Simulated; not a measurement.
The cell is CdO in the rocksalt structure; cell and atoms were relaxed with r2SCAN. It is cubic, Fm-3m (No. 225); conventional cell a = 4.706 Å, 13.03 Å³ an atom. Cd is surrounded by 6 O at 2.35 Å; O is surrounded by 6 Cd at 2.35 Å.

```
Cd O
1.0
     0.00000    2.35300    2.35300
     2.35300    0.00000    2.35300
     2.35300    2.35300    0.00000
Cd O
1 1
Direct
  0.00000 0.00000 0.00000
  0.50000 0.50000 0.50000
```

3 runs of a plane-wave code on this cell differ in the functional (and in the settings that go with it). Levels are in eV from each run's valence top; v1 is the last filled band, c1 the first empty one.

Run A, mean stress 0.0 GPa (compression positive):
```tsv
point	v4	v3	v2	v1	c1	c2
Γ	-6.58	-1.36	-1.36	-1.36	0.10	15.20
X	-5.91	-4.27	-2.31	-2.31	4.60	9.27
U	-6.20	-3.39	-2.85	-1.26	6.14	9.30
```

Run B, mean stress +5.4 GPa (compression positive):
```tsv
point	v4	v3	v2	v1	c1	c2
Γ	-6.39	-1.34	-1.34	-1.34	-0.42	14.52
X	-5.70	-4.28	-2.30	-2.30	3.90	8.50
U	-5.99	-3.37	-2.86	-1.25	5.43	8.60
```

Run C, mean stress 0.0 GPa (compression positive):
```tsv
point	v4	v3	v2	v1	c1	c2
Γ	-7.29	-1.37	-1.37	-1.37	0.90	16.07
X	-6.56	-4.54	-2.43	-2.43	5.62	10.39
U	-6.84	-3.62	-3.02	-1.34	7.23	10.29
```

**Question.** Match the runs to PBE, r2SCAN, HSE06.

**Answer.** A is r2SCAN, B is PBE, C is HSE06. In order of the gap: PBE none (overlap 0.42), r2SCAN 0.10, HSE06 0.90 eV.

Spin-unpolarised throughout; all numbers are computed.

The runs are scalar-relativistic, without spin-orbit coupling.

The stress of a hybrid is loosely converged in these runs.

Where bands overlap, v1 and c1 are numbered by the electron count and aren't everywhere filled or empty.

Where bands overlap the cell is a metal at that level, and these k meshes limit energies, forces and stress. Overlaps of a few tenths of an eV in semilocal functionals can be an artefact that a hybrid or GW lifts.

The meshes of the hybrids are coarse, so their gaps aren't converged to the digits shown.

Wall times with 2 atoms in the input: PBE band structure, 0.9 s; r2SCAN single point, 1.6 s; PBE relaxation, 4.5 s; r2SCAN relaxation, 4.8 s; HSE06 single point, 19 s. They ran on 2 threads of Arm Neoverse V2. Launch command: `dft run input.yaml --threads 2 --pin off --max-ram 2211MiB --backend cpu --events-out ev --progress --plain --runs-dir out`. This isn't a like-for-like benchmark. The hosts were shared with other jobs. The program was a development build.
